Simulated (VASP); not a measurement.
BBr2:

```
B Br
1.0
    -2.34145    2.34145    2.95941
     2.34145   -2.34145    2.95941
     2.34145    2.34145   -2.95941
B Br
1 2
Direct
  0.00000 0.00000 0.00000
  0.75000 0.25000 0.50000
  0.25000 0.75000 0.50000
```

The cell was built by a generator and needn't be a form met in nature.

| Quantity | Value |
| --- | --- |
| Program | VASP 6.6.1 |
| Task | relaxation of cell and atoms |
| Functional | RPBE |
| Potentials or basis | VASP PAW PBE potentials, release 64 (B, Br) |
| Cutoff | 600 eV |
| k mesh | 8 × 8 × 8 |
| Occupations | gaussian, width 0.05 eV |
| Spin | no spin polarisation |

At the start: pressure 5.4 GPa; volume 21.63 Å³/atom.

Question: How do energy, volume and symmetry change on relaxing?

Answer: Over 11 steps the energy falls by 134.8 meV/atom and the volume is 27.26 Å³/atom (+26.0 %); space group I4/mmm (No. 139, to 0.05 Å).

Step by step:
```
step  energy change (eV)  largest force (eV/Å)  pressure (GPa)  volume (Å³)
   1              0.0000                0.0000            5.42        64.90
   2             -0.1828                0.0000            1.71        72.01
   3             -0.2445                0.0000           -0.26        78.56
   4             -0.2506                0.0000           -0.86        81.37
   5             -0.3761                0.0000           -0.93        83.81
   6             -0.3948                0.0000           -0.84        84.65
   7             -0.3967                0.0000           -0.78        84.98
   8             -0.4041                0.0000           -0.13        82.49
   9             -0.4043                0.0000           -0.03        82.07
  10             -0.4043                0.0000            0.00        81.93
  11             -0.4045                0.0000            0.01        81.78
```

Final structure:
```xyz
3
Lattice="-2.6719 2.6719 2.8636 2.6719 -2.6719 2.8636 2.6719 2.6719 -2.8636" Properties=species:S:1:pos:R:3 pbc="T T T"
B     0.0000    0.0000    0.0000
Br    0.0000    2.6719    1.4318
Br    2.6719    0.0000    1.4318
```

Caveat: the volume moved by over 15 % at a fixed basis, so the end points are rough; the PAW data sets were made with another functional, which shifts forces and pressure a little; an odd number of electrons without spin polarisation forces a metal; a magnetic or distorted state may lie lower.

Run time: the RPBE cell relaxation behind this (3 atoms in its input) took 3 min of wall time on one MPI rank of Intel Xeon 6975P-C (Granite Rapids). Command: `mpirun -np 1 vasp_std > vasp.out`. The host was shared with other jobs.
